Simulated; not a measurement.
4 guesses for GeN and where they end

The calculation used DFT PBE, scalar-relativistic, plane waves, PAW. All cells share a 420 eV cutoff and Γ-centred k meshes spaced about 0.3 Å⁻¹ or finer (0.25 for metals, 2π included). No spin polarisation in the final relaxations.

Each guess was relaxed in cell and atoms at zero pressure, within the symmetry of its start. These are static total energies at zero pressure. Coordination counts N atoms around Ge (those within 1.25 times the shortest such distance or 1.15 times the sum of covalent radii).

```tsv
guess	made from	start group	V start (Å³/atom)	end group	V end (Å³/atom)	coordination at the end	gap on mesh (eV)	E over the lowest end (meV/atom)
1	a cell proposed by chemical analogy	Pnnm	14.1	Pnnm	15.3	Ge 3	0.54	0
2	a cell proposed by chemical analogy	P-3m1	13.9	P-3m1	16.3	Ge 3	0.89	105
3	a cell proposed by chemical analogy	P6_3/mmc	14.0	P6_3/mmc	15.2	Ge 3	0.90	93
4	a cell proposed by chemical analogy	R-3m	13.9	?	?	?	?	?
```

Guess 4 as it starts:

```xyz
4
Lattice="1.5500 0.8949 6.7000 -1.5500 0.8949 6.7000 0.0000 -1.7898 6.7000" Properties=species:S:1:pos:R:3 pbc="T T T"
Ge    0.0000    0.0000    1.2261
Ge    0.0000    0.0000   18.8739
N     0.0000    0.0000   15.2559
N     0.0000    0.0000    4.8441
```

Question: Fill in the missing row: what does this guess relax into, and where does it rank?

Answer: It ends in space group R-3m (No. 166), with a = 3.093 Å, c = 21.858 Å, 15.1 Å³/atom and a gap of 0.69 eV; its coordination is Ge 3. It lies 104 meV/atom over the lowest end, above guess 3 and within the noise of guess 2. Counting N atoms around Ge, this end and the lowest (guess 1) both have Ge 3. This end and the lowest (guess 1) both hold Ge–Ge pairs.

```
Ge N
1.0
     1.54626    0.89274    7.28594
    -1.54626    0.89274    7.28594
     0.00000   -1.78547    7.28594
Ge N
2 2
Direct
  0.05818 0.05818 0.05818
  0.94182 0.94182 0.94182
  0.75425 0.75425 0.75425
  0.24575 0.24575 0.24575
```

Energies over the elements count from the elements' standard structures at the same level (N₂ as a molecule), with no fitted energy shifts.

Question: Is the lowest end bound against the elements?

Answer: No: its formation energy is +0.076 eV/atom. A positive value: parting into the elements would lower its energy.

No dispersion correction is applied, so the spacing and binding between layers, chains or molecules are poorly described (P6_3/mmc, R-3m, P-3m1), and this can change margins and order among such cells. Kohn–Sham gaps at this level usually fall short of measured ones. With atoms moved at random, Pnnm and P6_3/mmc came back. Without a clear test, and held by symmetry: R-3m and P-3m1. A lower structure may well exist outside this small set. Some types were kept out of the candidates beforehand, so the set may lack a known form.

The Ge–Ge pairs in the Pnnm and R-3m ends explain how a 1:1 nitride can be semiconducting. Each Ge uses three electrons in bonds to N and the fourth in a bond to its partner, giving formal Ge(III) and a filled nitride shell, as in the isoelectronic layered GaSe.

With Ge threefold coordinated by N in every end, the preference for Pnnm probably comes from how the units are linked. The R-3m layer holds N in a pyramid, whereas nitrogen bonded to Si or Ge tends towards a planar arrangement that lets its lone pair delocalise. A less constrained network could relieve this strain, but missing interlayer attraction may also account for part of the margin. The three layered ends are too close to rank by stacking.

The positive formation energy reflects the very strong bond in N₂, against which Ge–N bonds gain little, especially when Ge keeps a bond to itself. Decomposition into Ge and Ge₃N₄, the established nitride, remains untested.

Timing: 8 of the runs behind this (inputs of 4 to 8 atoms; 1 unconverged or failed) lasted 15 s to 3.7 min of wall time each (median 27 s), on one thread of AMD EPYC 7R43 (Zen 3). Launch command: `dft run input.yaml --threads 1 --pin off --max-ram 2560MiB --backend cpu --events-out ev --progress --plain --runs-dir out`. The hosts were shared with other jobs. The program was a development build.
